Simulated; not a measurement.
## wurtzite-structured EuO

Computed with an electronic-structure code (plane waves, PAW, 420 eV cutoff): PBE+U (U_eff = 6 eV on Eu 4f), scalar-relativistic, collinear spin, Γ-centred 6×6×4 mesh, 0.05 eV Gaussian smearing; PAW files: the program's generated set soft_2.

```
CELL_PARAMETERS angstrom
4.04061 0.00000 0.00000
-2.02030 3.49927 0.00000
0.00000 0.00000 6.03659
ATOMIC_POSITIONS crystal
Eu 0.66667 0.33333 0.01220
Eu 0.33333 0.66667 0.51220
O 0.66667 0.33333 0.61300
O 0.33333 0.66667 0.11300
```

This is a trial structure; measured cells of the compound in the Crystallography Open Database are in space group Fm-3m (rock salt).

Magnetic state: ferromagnetic, site spin moments Eu 6.66; O -0.08 μB.

The geometry was relaxed with PBE+U to a residual pressure of 0.0 GPa and stays fixed; the gap of the first row includes a band path, the others are on their meshes. A negative pressure means that the level wants a smaller cell.

| level | k-mesh | gap (eV) | P (GPa) | largest spin moment (μB) | f electrons (Löwdin) |
| --- | --- | --- | --- | --- | --- |
| PBE+U (U_eff = 6 eV on Eu 4f) | 6×6×4 | 0.89 | 0.0 | 6.66 | 6.97 |

What do the gap, the largest spin moment and the pressure become under PBE+U (U_eff = 6 eV on Eu 4f) with spin–orbit coupling, moments started along [001] (6×6×4)?

Gap 0.69 eV, pressure -0.2 GPa, largest spin moment 6.47 μB.

And under PBE+U (U_eff = 5 eV on Eu 4f) (6×6×4): gap, the largest spin moment, pressure?

Gap 0.56 eV, pressure -0.5 GPa, largest spin moment 6.65 μB.

What do the gap, the largest spin moment and the pressure become under PBE+U (U_eff = 2 eV on Eu 4f) (6×6×4)?

Gap zero (metallic), pressure -2.1 GPa, largest spin moment 6.58 μB.

**Why the levels differ.**

From U = 2 to 6 eV on Eu the pressure goes from -2.1 to 0.0 GPa, the gap on the mesh from zero (metallic) to 0.89 eV, and the largest spin moment goes from 6.58 to 6.66 μB. A larger U localises the open shell and takes it out of the bonding, so the cell wants to grow. The half-filled shell is split by exchange already; U sinks its filled levels under the conduction band, and that opens the gap.

Spin–orbit coupling narrows the gap on the mesh by 0.20 eV: it mixes and splits the levels near the band edges, and the outer parts move into the gap.

Site moments are integrated over atomic spheres, and over Gaussian weights of 0.5 Å with spin–orbit coupling, which catches less, so rows with and without it don't compare exactly; the coupling itself also lowers spin moments.

The run wasn't fully tested for a lower electronic state.

Pressures are a third of the stress tensor's trace.

Timing: 4 of the runs behind this (inputs of 4 atoms) took 11 to 70 s of wall time each, on 2 threads of Arm Neoverse V1. Among them: PBE+U single point (2 runs), 11 s each; PBE+U single point with spin-orbit coupling, 42 s. Launch command: `dft run input.yaml --threads 2 --pin off --max-ram 2662MiB --backend cpu --events-out ev --progress --plain --runs-dir out`. Each time covers all that its run computed. The hosts were shared, so the times are rough. The program was a development build.
